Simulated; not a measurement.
**TiS2: how the settings move a single-point run**

How sensitive is a single-point run of TiS2 to its settings? A reference run comes first, then four runs with altered input.

Method: reference: DFT, PBE, plane waves, PAW.

2 further runs of the same task are left out: 2 that didn't finish.

### Step 1. The system as given

It takes space group P-3m1 (No. 164, trigonal). The conventional cell has a = 3.411 Å, b = 3.411 Å, c = 5.739 Å, α = 90.00°, β = 90.00°, γ = 120.00°. Ti (site symmetry -3m) is surrounded by 6 S at 2.42 Å. S (site symmetry 3m) has 3 Ti at 2.42 Å as nearest neighbours.

Coordinates:

```
Ti S
1.0
     3.41060    0.00000    0.00000
    -1.70530    2.95367    0.00000
     0.00000    0.00000    5.73872
Ti S
1 2
Direct
  0.00000 0.00000 0.00000
  0.33333 0.66667 0.24491
  0.66667 0.33333 0.75509
```

### Step 2. The reference run

The input, input.yaml:

```yaml
crystal:
  lattice:
    - [3.4106015318, 0.0, 0.0]
    - [-1.7053007659, 2.9536675687, 0.0]
    - [0.0, 0.0, 5.7387202085]
  atoms:
    - { symbol: Ti, position: [0.0, 0.0, 0.0] }
    - { symbol: S, position: [0.3333333333, 0.6666666667, 0.2449123212] }
    - { symbol: S, position: [0.6666666667, 0.3333333333, 0.7550876788] }
kpoints:
  mp_grid: { grid: [6, 6, 4] }
hamiltonian:
  xc: pbe
scf:
  occupations: { method: fermi_dirac, width: 0.02 }
  n_extra_bands: 4
output:
  forces: true
  stress: true
  eigenvalues: true
```

Command:

```console
$ dft run input.yaml --threads 4 --pin off --max-ram 3686MiB --backend cpu --events-out ev --progress --plain --runs-dir out
```

From the output:

```text
[...]
Basis set: ecut = 420 eV, 1123 PW (Γ), exchange–correlation on 48×48×80 points (8 copies of the dense FFT grid, shifted against one another)
[...]
k-points: 24 of 144
[...]
SCF iter   1: F=—  HF=-4307.648641 eV  |F-HF|=—  |Δ(HF+E_count)|=         —  Δρ=4.39e-3  dr2=1.97e-2  ethr=1.77e-3  ⟨swp⟩=5.7  Hψ=2072  notcnv=0
preconditioner: auto → LDOS  [metal: Δε(μ)=0.029 eV  Ē_g=7.039 eV  σ=0.020 eV  W_gap=0.34  n_scr=10 (ndim 8)  ℏωp=19.5 eV  f_vac=0.012  D(μ)=0.94/eV (n_scr^D=2)  β→1.0]
SCF iter   2: F=—  HF=-4307.649859 eV  |F-HF|=—  |Δ(HF+E_count)|=   1.22e-3  Δρ=5.35e-3  dr2=2.98e-2  ethr=8.21e-5  ⟨swp⟩=3.2  Hψ=923  notcnv=0
[...]
SCF iter   5: F=—  HF=-4307.646257 eV  |F-HF|=—  |Δ(HF+E_count)|=   4.18e-5  Δρ=3.43e-5  dr2=7.54e-7  ethr=1.01e-7  ⟨swp⟩=2.0  Hψ=562  notcnv=0
SCF iter   6: F=-4307.646258 eV  HF=-4307.646258 eV  |F-HF|=1.42e-8  |Δ(HF+E_count)|=   4.15e-7  Δρ=4.91e-6  dr2=8.55e-9  ethr=4.17e-10  ⟨swp⟩=5.6  Hψ=1684  notcnv=0
[...]
SCF converged after 6 iterations
Free energy (F): -4307.646258 eV
[...]
E sigma→0 (E₀):  -4307.645708 eV
[...]
Fermi energy:    7.702517 eV
[...]
  P = ⅓ Tr σ = 1.6347 GPa (16.347 kbar)
[...]
```

It took 0.47 s on 4 threads of Intel Xeon 6975P-C (Granite Rapids), shared host; peak memory 0.38 GiB.

### Step 3. A further run, with the input changed

input.yaml: that of step 2 with these lines changed.

```diff
@@ -14,3 +14,3 @@
 scf:
-  occupations: { method: fermi_dirac, width: 0.02 }
+  occupations: { method: fixed }
   n_extra_bands: 4
```

Command:

```console
$ dft run input.yaml --threads 4 --pin off --max-ram 3686MiB --backend cpu --events-out ev --progress --plain --runs-dir out
```

The program printed:

```text
Warning: RAYON_NUM_THREADS=4 ignored (pool sized by the plan → 4); use --threads N
scf.n_extra_bands = 4 over 12 filled bands (N_el = 24.0): the run solves 16 bands
Engine: dft, x86_64-unknown-linux-gnu
Pseudopotentials: kind: paw
Pseudopotential: Ti, paw, valence charge 12, recommended cutoff 420 eV (normal), Ti.paw
Pseudopotential: S, paw, valence charge 6, recommended cutoff 420 eV (normal), S.paw
Functional definition: PBE
  parameter kappa = 0.804
  parameter beta = 0.06672455060314922
  exchange = pbe_x(kappa = kappa, mu = beta*pi^2/3)
  correlation = pbe_c(beta = beta)
Crystal: 3 atoms, lattice volume = 57.811 Å³
Basis set: ecut = 420 eV, 1123 PW (Γ), exchange–correlation on 48×48×80 points (8 copies of the dense FFT grid, shifted against one another)
Bands: 16, of which v1, the nominal top of the filled ones, is band 12 counted from 1 (11 counted from 0)
Symmetry: 12 space group operations
Space group: P-3m1 (ITA 164), of the structure as read, at distance tolerance 3.9e-5 Å
k-points: 24 of 144
Non-local potential: Ti, projectors of the file, l = 0: 3, l = 1: 2, l = 2: 3, l = 3: 1
Non-local potential: S, projectors of the file, l = 0: 2, l = 1: 2, l = 2: 2
PAW form: soft (Blöchl's): semilocal exchange-correlation on the pseudo side does not see the compensation charge
PAW one-centre angular grid: Ti, 590 points (default); XC on 64 Gauss nodes
PAW one-centre angular grid: S, 110 points (default); XC on 64 Gauss nodes
Initial density: superposition of atomic densities (neutral atoms: chi_scale 0, normalization atom), corrected by the library's trained network
Initial wavefunctions: pseudopotential atomic-orbital guess
Functional: x = pbe(κ = 0.804, μ = 0.2195149727645171), c = pbe(β = 0.06672455060314922)
SCF iter   1: F=—  HF=-4307.647051 eV  |F-HF|=—  |Δ(HF+E_count)|=         —  Δρ=5.59e-3  dr2=3.22e-2  ethr=1.77e-3  ⟨swp⟩=4.0  Hψ=1866  notcnv=0  defer=14
preconditioner: auto → none  [insulator: Δε(μ)=0.142 eV  Ē_g=7.036 eV  n_scr=10 (ndim 8)  ℏωp=19.5 eV  f_vac=0.012  ε∞_Penn≈8.7]
SCF iter   2: F=—  HF=-4307.670762 eV  |F-HF|=—  |Δ(HF+E_count)|=   2.37e-2  Δρ=1.41e-2  dr2=2.36e-1  ethr=1.34e-4  ⟨swp⟩=3.3  Hψ=927  notcnv=0  defer=39
SCF iter   3: F=—  HF=-4307.642479 eV  |F-HF|=—  |Δ(HF+E_count)|=   2.83e-2  Δρ=9.35e-4  dr2=1.01e-3  ethr=1.34e-4  ⟨swp⟩=2.4  Hψ=615  notcnv=0  defer=41
SCF iter   4: F=—  HF=-4307.642559 eV  |F-HF|=—  |Δ(HF+E_count)|=   7.94e-5  Δρ=3.23e-4  dr2=3.29e-5  ethr=4.23e-6  ⟨swp⟩=2.2  Hψ=540  notcnv=0  defer=43
SCF iter   5: F=—  HF=-4307.642582 eV  |F-HF|=—  |Δ(HF+E_count)|=   2.30e-5  Δρ=7.90e-5  dr2=1.42e-6  ethr=1.37e-7  ⟨swp⟩=2.0  Hψ=559  notcnv=0  defer=6
SCF iter   6: F=-4307.642586 eV  HF=-4307.642586 eV  |F-HF|=8.14e-8  |Δ(HF+E_count)|=   4.06e-6  Δρ=1.01e-5  dr2=2.04e-8  ethr=4.17e-10  ⟨swp⟩=5.4  Hψ=2054  notcnv=0
SCF 1 converged in 6 iterations: F = -4307.642586 eV  dr2 = 2.04e-8
SCF converged after 6 iterations
Free energy (F): -4307.642586 eV
Harris-Foulkes:  -4307.642586 eV  (|F-HF|=8.14e-8)
Internal energy: -4307.642586 eV  (E = F + TS)
E sigma→0 (E₀):  -4307.642586 eV
Fermi energy:    7.761046 eV
--- Per-component energies (eV) ---
  E_band       = -217.742321
  E_kinetic    = 485.867491
  E_local      = -1607.341333  (includes V_loc(G=0)·N_el)
  E_nonlocal   = 62.620392
  E_hartree    = 658.830302
  E_xc         = -292.672033
  E_vxc        = -298.097211  (∫ρ·V_xc dr)
  E_paw        = -2246.777257  (= ΣΔE_a)
  E_vpaw       = -178.455197  (= ΣTr[D̂ρ^β])
  E_aug_tail   = 0.000136  (compensation charges beyond the density's cutoff)
  E_ewald      = -1368.170283
  E_smearing   = -0.000000  (= −TS)
  E_closure    = -0.000000  (closes the sum)
  Σ components = -4307.642586   (vs F -4307.642586, Δ=0.00e0)
--- Forces (eV/Å), atoms counted from 1 ---
  atom   1  Ti     0.00000000     0.00000000     0.00000000
  atom   2  S      0.00000000     0.00000000     0.07382297
  atom   3  S      0.00000000    -0.00000000    -0.07382297
  max |Σ_I F_I| component: 1.85e-17 eV/Å
--- Stress (GPa, compression-positive) ---
        1.598756       0.000000       0.000000
        0.000000       1.598756      -0.000000
        0.000000      -0.000000       2.297937
  P = ⅓ Tr σ = 1.8318 GPa (18.318 kbar)
--- Band table (eV; the first three rows and the last of 24) ---
  k-point 0: bands = ["-49.9715", "-26.2116", "-26.1522", "-26.1522", "-6.0590", "-4.3824", "2.4080", "4.8434", "4.8434", "7.6123", "7.7610", "7.7610", "8.1422", "8.1422", "8.6197", "11.2233"]
  k-point 1: bands = ["-49.9715", "-26.2117", "-26.1522", "-26.1522", "-5.9283", "-4.6137", "2.9421", "4.8612", "4.8612", "6.5174", "7.6854", "7.6854", "8.1352", "8.1352", "9.0277", "11.3527"]
  k-point 2: bands = ["-49.9715", "-26.2117", "-26.1522", "-26.1522", "-5.7404", "-4.8957", "3.8009", "4.8796", "4.8796", "5.3540", "7.6133", "7.6133", "8.1269", "8.1269", "9.1956", "11.4835"]
  k-point 23: bands = ["-49.9579", "-26.2421", "-26.2421", "-26.1826", "-4.1794", "-4.1794", "3.3107", "3.3107", "3.8295", "4.7380", "5.4830", "5.4830", "8.8028", "9.1715", "9.1715", "11.3089"]
```

Run time: 0.59 s. Hardware: 4 threads of Intel Xeon 6975P-C (Granite Rapids), shared host; peak memory 0.37 GiB.

### Step 4. A look at that input

This run ends as converged, with warnings (band overlap at count, metallic iterate). Convergence says nothing about whether the input makes sense.

In the input, scf.occupations.method is fixed; scf.occupations.width is missing. What could go wrong: fixed occupations where they can't hold. It still converged here, which does not make the setting sound.

The way back: set scf.occupations.method to fermi_dirac and scf.occupations.width to 0.02.

Changing the smearing moves the energy by +1.0 meV/atom (σ→0 values), and the largest force goes from 0.12 to 0.07 eV/Å.

### Step 5. Changing settings: occupations.method methfessel_paxton, occupations.width 0.2

input.yaml: that of step 2 with these lines changed.

```diff
@@ -14,3 +14,3 @@
 scf:
-  occupations: { method: fermi_dirac, width: 0.02 }
+  occupations: { method: methfessel_paxton, width: 0.2 }
   n_extra_bands: 4
```

Command:

```console
$ dft run input.yaml --threads 4 --pin off --max-ram 3686MiB --backend cpu --events-out ev --progress --plain --runs-dir out
```

The program printed:

```text
Warning: RAYON_NUM_THREADS=4 ignored (pool sized by the plan → 4); use --threads N
scf.n_extra_bands = 4 over 12 filled bands (N_el = 24.0): the run solves 16 bands
[... 9 set-up lines as earlier in the session ...]
Crystal: 3 atoms, lattice volume = 57.811 Å³
Basis set: ecut = 420 eV, 1123 PW (Γ), exchange–correlation on 48×48×80 points (8 copies of the dense FFT grid, shifted against one another)
Bands: 16, of which v1, the nominal top of the filled ones, is band 12 counted from 1 (11 counted from 0)
[... 2 set-up lines as earlier in the session ...]
k-points: 24 of 144
[... 8 set-up lines as earlier in the session ...]
SCF iter   1: F=—  HF=-4307.647704 eV  |F-HF|=—  |Δ(HF+E_count)|=         —  Δρ=4.48e-3  dr2=2.05e-2  ethr=1.77e-3  ⟨swp⟩=5.0  Hψ=1939  notcnv=0
preconditioner: auto → LDOS  [metal: Δε(μ)=0.142 eV  Ē_g=7.036 eV  σ=0.200 eV  W_gap=0.47  n_scr=10 (ndim 8)  ℏωp=19.5 eV  f_vac=0.012  D(μ)=0.74/eV (n_scr^D=2)  β→1.0]
SCF iter   2: F=—  HF=-4307.652021 eV  |F-HF|=—  |Δ(HF+E_count)|=   4.32e-3  S|Δr|=    0.00e0  Δρ=7.67e-3  dr2=6.34e-2  ethr=8.56e-5  ⟨swp⟩=2.4  Hψ=856  notcnv=0
SCF iter   3: F=—  HF=-4307.645331 eV  |F-HF|=—  |Δ(HF+E_count)|=   6.69e-3  S|Δr|=    0.00e0  Δρ=8.28e-4  dr2=8.79e-4  ethr=8.56e-5  ⟨swp⟩=2.2  Hψ=532  notcnv=0
SCF iter   4: F=—  HF=-4307.645221 eV  |F-HF|=—  |Δ(HF+E_count)|=   1.10e-4  S|Δr|=    0.00e0  Δρ=1.91e-4  dr2=2.89e-5  ethr=3.66e-6  ⟨swp⟩=2.1  Hψ=523  notcnv=0
SCF iter   5: F=—  HF=-4307.645183 eV  |F-HF|=—  |Δ(HF+E_count)|=   3.78e-5  S|Δr|=    0.00e0  Δρ=3.38e-5  dr2=4.38e-7  ethr=1.21e-7  ⟨swp⟩=2.0  Hψ=563  notcnv=0
SCF iter   6: F=-4307.645184 eV  HF=-4307.645184 eV  |F-HF|=2.69e-8  |Δ(HF+E_count)|=   5.11e-7  S|Δr|=    0.00e0  Δρ=7.94e-6  dr2=3.82e-8  ethr=4.17e-10  ⟨swp⟩=5.3  Hψ=1729  notcnv=0
SCF 1 converged in 6 iterations: F = -4307.645184 eV  dr2 = 3.82e-8
SCF converged after 6 iterations
Stability not checked: this state was not tested for a lower state beside it, because cold or Methfessel-Paxton smearing, or corrected tetrahedra, fill the levels in a way that the test cannot read (fill_not_monotonic; see scf.lower_state_search)
Free energy (F): -4307.645184 eV
Harris-Foulkes:  -4307.645184 eV  (|F-HF|=2.69e-8)
Internal energy: -4307.645479 eV  (E = F + TS)
E sigma→0 (E₀):  -4307.645258 eV
Entropy (-TS):   0.000295 eV (0.098 meV/atom)
Fermi energy:    7.722751 eV
--- Per-component energies (eV) ---
  E_band       = -217.583388
  E_kinetic    = 485.787656
  E_local      = -1607.527881  (includes V_loc(G=0)·N_el)
  E_nonlocal   = 62.686754
  E_hartree    = 659.017140
  E_xc         = -292.623907
  E_vxc        = -298.037116  (∫ρ·V_xc dr)
  E_paw        = -2246.815093  (= ΣΔE_a)
  E_vpaw       = -178.519728  (= ΣTr[D̂ρ^β])
  E_aug_tail   = 0.000136  (compensation charges beyond the density's cutoff)
  E_ewald      = -1368.170283
  E_smearing   = 0.000295  (= −TS)
  E_closure    = 0.000000  (closes the sum)
  Σ components = -4307.645184   (vs F -4307.645184, Δ=0.00e0)
--- Forces (eV/Å), atoms counted from 1 ---
  atom   1  Ti     0.00000000     0.00000000     0.00000000
  atom   2  S      0.00000000     0.00000000     0.12034666
  atom   3  S     -0.00000000    -0.00000000    -0.12034666
  max |Σ_I F_I| component: 5.24e-31 eV/Å
--- Stress (GPa, compression-positive) ---
        1.138310       0.000000       0.000000
        0.000000       1.138310      -0.000000
        0.000000      -0.000000       2.657604
  P = ⅓ Tr σ = 1.6447 GPa (16.447 kbar)
--- Band table (eV; the first three rows and the last of 24) ---
  k-point 0: bands = ["-49.9394", "-26.1766", "-26.1244", "-26.1244", "-6.0685", "-4.3938", "2.4075", "4.8450", "4.8450", "7.6055", "7.7486", "7.7486", "8.1626", "8.1626", "8.6394", "11.2301"]
  k-point 1: bands = ["-49.9394", "-26.1766", "-26.1244", "-26.1244", "-5.9379", "-4.6246", "2.9416", "4.8630", "4.8630", "6.5135", "7.6730", "7.6730", "8.1554", "8.1554", "9.0448", "11.3596"]
  k-point 2: bands = ["-49.9394", "-26.1767", "-26.1244", "-26.1244", "-5.7502", "-4.9061", "3.8015", "4.8815", "4.8815", "5.3485", "7.6010", "7.6010", "8.1471", "8.1471", "9.2132", "11.4904"]
  k-point 23: bands = ["-49.9258", "-26.2145", "-26.2145", "-26.1474", "-4.1905", "-4.1905", "3.3061", "3.3061", "3.8228", "4.7297", "5.4840", "5.4840", "8.8263", "9.1889", "9.1889", "11.3235"]
```

Wall time 0.53 s (4 threads of Intel Xeon 6975P-C (Granite Rapids), shared host); peak memory 0.41 GiB.

Changing the smearing leaves the energy as it was (+0.2 meV/atom).

### Step 6. Changed: ecutwfc 300

input.yaml: that of step 2 with these lines changed.

```diff
@@ -20 +20,3 @@
   eigenvalues: true
+basis:
+  ecutwfc: 300
```

Command:

```console
$ dft run input.yaml --threads 4 --pin off --max-ram 3686MiB --backend cpu --events-out ev --progress --plain --runs-dir out
```

The program printed:

```text
Warning: basis.ecutwfc = 300 eV is below the records' recommended 420 eV, and the density's cutoff is lower with it unless basis.ecutrho_ratio is high enough to keep the records' density cutoff: compare with a run at a higher cutoff
Warning: RAYON_NUM_THREADS=4 ignored (pool sized by the plan → 4); use --threads N
scf.n_extra_bands = 4 over 12 filled bands (N_el = 24.0): the run solves 16 bands
[... 9 set-up lines as earlier in the session ...]
Crystal: 3 atoms, lattice volume = 57.811 Å³
Basis set: ecut = 300 eV, 701 PW (Γ), exchange–correlation on 40×40×72 points (8 copies of the dense FFT grid, shifted against one another)
Bands: 16, of which v1, the nominal top of the filled ones, is band 12 counted from 1 (11 counted from 0)
[... 2 set-up lines as earlier in the session ...]
k-points: 24 of 144
[... 8 set-up lines as earlier in the session ...]
SCF iter   1: F=—  HF=-4307.502766 eV  |F-HF|=—  |Δ(HF+E_count)|=         —  Δρ=6.87e-3  dr2=3.72e-2  ethr=1.77e-3  ⟨swp⟩=5.2  Hψ=2030  notcnv=0
preconditioner: auto → LDOS  [insulator: Δε(μ)=0.069 eV  Ē_g=7.065 eV  σ=0.020 eV  W_gap=0.50  n_scr=10 (ndim 8)  ℏωp=19.5 eV  f_vac=0.011  D(μ)=0.95/eV (n_scr^D=2)  ε∞_Penn≈8.6  β→1.0]
SCF iter   2: F=—  HF=-4307.511639 eV  |F-HF|=—  |Δ(HF+E_count)|=   8.87e-3  Δρ=1.12e-2  dr2=1.21e-1  ethr=1.55e-4  ⟨swp⟩=2.4  Hψ=969  notcnv=0
SCF iter   3: F=—  HF=-4307.497698 eV  |F-HF|=—  |Δ(HF+E_count)|=   1.39e-2  Δρ=8.83e-4  dr2=4.19e-4  ethr=1.55e-4  ⟨swp⟩=2.1  Hψ=597  notcnv=0
SCF iter   4: F=—  HF=-4307.497657 eV  |F-HF|=—  |Δ(HF+E_count)|=   4.11e-5  Δρ=4.14e-4  dr2=3.68e-4  ethr=1.74e-6  ⟨swp⟩=2.0  Hψ=761  notcnv=0
SCF iter   5: F=—  HF=-4307.497574 eV  |F-HF|=—  |Δ(HF+E_count)|=   8.32e-5  Δρ=5.01e-5  dr2=1.59e-6  ethr=1.53e-6  ⟨swp⟩=2.0  Hψ=526  notcnv=0
SCF iter   6: F=—  HF=-4307.497610 eV  |F-HF|=—  |Δ(HF+E_count)|=   3.60e-5  Δρ=1.31e-5  dr2=8.97e-8  ethr=4.17e-10  ⟨swp⟩=3.0  Hψ=1584  notcnv=0
SCF iter   7: F=-4307.497610 eV  HF=-4307.497610 eV  |F-HF|=1.32e-10  |Δ(HF+E_count)|=   2.78e-8  Δρ=1.55e-6  dr2=1.09e-9  ethr=3.74e-10  ⟨swp⟩=2.2  Hψ=1313  notcnv=0
SCF 1 converged in 7 iterations: F = -4307.497610 eV  dr2 = 1.09e-9
SCF converged after 7 iterations
Free energy (F): -4307.497610 eV
Harris-Foulkes:  -4307.497610 eV  (|F-HF|=1.32e-10)
Internal energy: -4307.496503 eV  (E = F + TS)
E sigma→0 (E₀):  -4307.497056 eV
Entropy (-TS):   -0.001107 eV (-0.369 meV/atom)
Fermi energy:    7.699975 eV
--- Per-component energies (eV) ---
  E_band       = -218.088249
  E_kinetic    = 486.397572
  E_local      = -1607.777294  (includes V_loc(G=0)·N_el)
  E_nonlocal   = 62.882460
  E_hartree    = 659.159799
  E_xc         = -292.707387
  E_vxc        = -298.147384  (∫ρ·V_xc dr)
  E_paw        = -2247.281945  (= ΣΔE_a)
  E_vpaw       = -179.765031  (= ΣTr[D̂ρ^β])
  E_aug_tail   = 0.000575  (compensation charges beyond the density's cutoff)
  E_ewald      = -1368.170283
  E_smearing   = -0.001107  (= −TS)
  E_closure    = -0.000000  (closes the sum)
  Σ components = -4307.497610   (vs F -4307.497610, Δ=0.00e0)
--- Forces (eV/Å), atoms counted from 1 ---
  atom   1  Ti     0.00000000     0.00000000     0.00000000
  atom   2  S     -0.00000000     0.00000000     0.12988224
  atom   3  S      0.00000000    -0.00000000    -0.12988224
  max |Σ_I F_I| component: 2.78e-17 eV/Å
--- Stress (GPa, compression-positive) ---
        1.151276       0.000000      -0.000000
        0.000000       1.151276      -0.000000
        0.000000      -0.000000       2.740860
  P = ⅓ Tr σ = 1.6811 GPa (16.811 kbar)
--- Band table (eV; the first three rows and the last of 24) ---
  k-point 0: bands = ["-50.0103", "-26.2343", "-26.1845", "-26.1845", "-6.0710", "-4.3964", "2.4051", "4.8381", "4.8381", "7.6015", "7.7451", "7.7451", "8.1452", "8.1452", "8.6333", "11.2124"]
  k-point 1: bands = ["-50.0099", "-26.2332", "-26.1824", "-26.1824", "-5.9400", "-4.6264", "2.9390", "4.8576", "4.8576", "6.5097", "7.6698", "7.6698", "8.1457", "8.1457", "9.0330", "11.3463"]
  k-point 2: bands = ["-50.0095", "-26.2308", "-26.1816", "-26.1816", "-5.7522", "-4.9078", "3.7998", "4.8772", "4.8772", "5.3455", "7.5979", "7.5979", "8.1389", "8.1389", "9.2075", "11.4800"]
  k-point 23: bands = ["-49.9959", "-26.2686", "-26.2686", "-26.2032", "-4.1899", "-4.1899", "3.3051", "3.3051", "3.8201", "4.7274", "5.4800", "5.4800", "8.8110", "9.1828", "9.1828", "11.3225"]
```

Run time: 0.27 s. Hardware: 4 threads of Intel Xeon 6975P-C (Granite Rapids), shared host; peak memory 0.38 GiB.

Changing the cutoff moves the energy by +49.5 meV/atom. The lower cutoff gives the higher energy: the smaller basis describes the state less well. The log warns that the cutoff is under what these potentials recommend, so the shift is basis error.

[end of part 1 of 2]
